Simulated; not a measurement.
Structure: an ordered 8-atom cell of Cd₃HgSe₄ on the zincblende lattice (I-42m), at its r2SCAN minimum. It is tetragonal, I-42m (No. 121); conventional cell a = 6.146 Å, c = 12.294 Å, 29.02 Å³ an atom. Around Cd lie 4 Se at 2.66 Å; around Se lie 3 Cd at 2.66 Å and 1 Hg at 2.68 Å; around Hg lie 4 Se at 2.68 Å.

```cif
data_structure
_symmetry_space_group_name_H-M 'I-42m'
_symmetry_Int_Tables_number 121
_cell_length_a 6.1457
_cell_length_b 6.1457
_cell_length_c 12.2939
_cell_angle_alpha 90.000
_cell_angle_beta 90.000
_cell_angle_gamma 90.000
_cell_volume 464.34
loop_
_atom_site_label
_atom_site_type_symbol
_atom_site_symmetry_multiplicity
_atom_site_Wyckoff_symbol
_atom_site_fract_x
_atom_site_fract_y
_atom_site_fract_z
_atom_site_occupancy
Cd1 Cd 4 d 0.00000 0.50000 0.25000 1
Se1 Se 8 i 0.24829 0.75171 0.37419 1
Cd2 Cd 2 b 0.50000 0.50000 0.00000 1
Hg1 Hg 2 a 0.00000 0.00000 0.00000 1
```

The questions ask for values computed with a PAW code on this geometry. The cell comes from a prototype generator: it can be a known phase or a hypothetical one. No magnetic order is allowed.

**Question.** Is there a gap with r2SCAN, and of what kind?

**Answer.** r2SCAN gives a direct gap of 0.59 eV at Γ.

**Question.** What does PBE give for the gap (6×6×6 mesh)?

**Answer.** The PBE gap is direct at Γ: 0.16 eV. The gap differs by -0.43 eV from r2SCAN's.

**Question.** How does the gap change from r2SCAN to PBE+SOC (6×6×6)?

**Answer.** With PBE+SOC the gap is 0.06 eV and direct, at Γ. (With 0.02 eV of smearing so small a gap leaves both edges partly filled, and it could close between the points sampled.) Spin-orbit coupling itself accounts for -0.109 eV. The gap differs by -0.54 eV from r2SCAN's.

**Question.** Order these levels by the gap that they give, smallest first.
A. r2SCAN
B. HSE06
C. PBE
D. PBE0

**Answer.** C (0.16 eV), A (0.59 eV), B (1.04 eV), D (1.62 eV).

**Question.** What do these levels agree on?

**Answer.** r2SCAN covers 49 % of the step from PBE to HSE06. For gaps to 0.1 eV, spin-orbit coupling (up to 0.109 eV on PBE's least or direct gap) has to be included. All these functionals give a gap of the same kind, direct.

Only the levels marked +SOC include spin-orbit coupling.

Small gaps with spin-orbit coupling can be splittings of inverted bands, not the fundamental gap; semilocal functionals often invert bands that the real crystal keeps in order.

Gaps under 0.1 eV (PBE+SOC) can't be told from a closed one: the bands may be in normal order or already inverted, which a gap's size doesn't show.

Time and hardware: 7 timed runs behind this (inputs of 8 atoms) took 30 s to 3.4 min of wall time each (median 91 s), on 2 threads of AMD EPYC 7R13 (Zen 3), plus one NVIDIA H100 GPU for 3 of the runs. For example: r2SCAN single point, 54 s on 2 threads; PBE band structure, 57 s on 2 threads; PBE relaxation, 91 s on 2 threads; PBE0 single point, 2.7 min on one NVIDIA H100 GPU, with 2 threads; HSE06 single point, 3 min on one NVIDIA H100 GPU, with 2 threads; r2SCAN relaxation, 3.4 min on 2 threads. Launch command of the longest: `dft run input.yaml --threads 2 --pin off --max-ram 29491MiB --backend cpu --events-out ev --progress --plain --runs-dir out`. Each time covers all that its run computed. The hosts were shared, and the program was a development build.
